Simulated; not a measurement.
Several occupations of a zinc blende lattice at one composition, 4 Al, 4 Tl; 8 N. Sites, in fractions of the cell -4.711 4.711 0.000; -4.711 0.000 4.711; 0.000 4.711 4.711 Å:

| cell | sites |
| --- | --- |
| all | Al (0.00 0.50 0.00), Al (0.00 0.50 0.50), N (0.38 0.38 0.38), N (0.38 0.38 0.88), N (0.38 0.88 0.38), N (0.38 0.88 0.88), N (0.88 0.38 0.38), N (0.88 0.38 0.88), N (0.88 0.88 0.38), N (0.88 0.88 0.88), Tl (0.00 0.00 0.00), Tl (0.00 0.00 0.50) |
| 1 | Al (0.50 0.50 0.00), Al (0.50 0.50 0.50), Tl (0.50 0.00 0.00), Tl (0.50 0.00 0.50) |
| 2 | Al (0.50 0.00 0.00), Al (0.50 0.00 0.50), Tl (0.50 0.50 0.00), Tl (0.50 0.50 0.50) |

Each was relaxed without symmetry on coarser meshes and computed once more. The calculation used DFT PBE, scalar-relativistic, plane waves, PAW.

Settings: cutoff 420 eV, Γ-centred mesh 6×6×6 on the computed 16-atom cell, Gaussian smearing of 0.10 eV; no spin polarisation.

Warren–Cowley parameters of the first shell of the sublattice with most elements (negative: unlike neighbours preferred):
```json
{"cell": "1", "Al-Tl": "0.00"}
{"cell": "2", "Al-Tl": "-0.33"}
```

Forces of up to 0.02 eV/Å remain on the final mesh.

Which occupation is lowest in energy, and by how much?

Cell 2.
| cell | E − E(lowest) (meV/atom) | V (Å³/atom) | gap on mesh (eV) |
| --- | --- | --- | --- |
| 2 | 0.0 | 13.93 | 0.00 |
| 1 | 82.9 | 14.05 | 0.00 |

Spin-orbit coupling is left out, which matters for the bands of heavy elements.

Cost: 4 runs of about 15 core-minutes in all (earlier runs that led there not counted), on Arm Neoverse V1 (shared hosts).